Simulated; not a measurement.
All numbers below come from an electronic-structure code, DFT PBE, scalar-relativistic, plane waves, PAW. All cells share a 420 eV cutoff and Γ-centred k meshes spaced at most about 0.3 Å⁻¹ (about 0.25 or finer for metals, 2π included). Spin is collinear.

All energies are static (0 K, no zero-point motion).

Two relaxed structures of MgTl2PtC6N6:

1. (parallel moments up to 1.2 μB) Space group Fm-3m (No. 225), cubic, a = 11.287 Å. Mg is surrounded by 6 C at 2.27 Å; around Tl lie 12 C at 4.03 Å and 12 N at 4.04 Å (long against the sum of covalent radii); C has 1 N at 1.17 Å, 1 Mg at 2.27 Å, 4 C at 3.21 Å, 1 Pt at 3.37 Å, 4 Tl at 4.03 Å, 4 N at 4.03 Å and 4 N at 4.12 Å; around Pt lie 6 N at 2.20 Å; N has 1 C at 1.17 Å, 1 Pt at 2.20 Å, 4 N at 3.11 Å, 1 Mg at 3.44 Å, 4 C at 4.03 Å, 4 Tl at 4.04 Å and 4 C at 4.12 Å.

2. (parallel moments up to 0.4 μB) Space group Fm-3m (No. 225), cubic, a = 10.913 Å. Mg is surrounded by 6 N at 2.17 Å; Tl is surrounded by 12 N at 3.90 Å and 12 C at 3.91 Å (long against the sum of covalent radii); around C lie 1 N at 1.17 Å, 1 Pt at 2.12 Å, 4 C at 3.00 Å, 1 Mg at 3.33 Å, 4 Tl at 3.91 Å and 8 N at 3.91–3.98 Å; Pt has 6 C at 2.12 Å; N has 1 C at 1.17 Å, 1 Mg at 2.17 Å, 4 N at 3.06 Å, 1 Pt at 3.29 Å, 4 Tl at 3.90 Å and 8 C at 3.91–3.98 Å.

Question: Which arrangement of the elements on these sites is preferred, and by what margin?

Answer: Cell 2 is lower, by 207 meV/atom. The two share one framework of sites and differ in which element sits where. Cell 1 has space group Fm-3m (No. 225), 22.5 Å³/atom and a gap of 0.53 eV on its mesh; cell 2 has space group Fm-3m (No. 225), 20.3 Å³/atom and no gap. The shortest distance is 1.17 Å (C–N) in cell 1 and 1.17 Å (C–N) in cell 2. The denser one is the lower, and pressure would at first widen the difference. Even the lower one lies +0.28 eV/atom against the reference forms of the elements (uncorrected), so neither is stable at this level. Both come from invented guesses.

Spin–orbit coupling, which can matter for Pt and Tl, is left out. Kohn–Sham gaps at this level usually fall short of measured ones. The missing spin–orbit coupling can work the other way here. The magnetic state reached may not be the lowest. Cells relaxed within their symmetry can be saddle points.
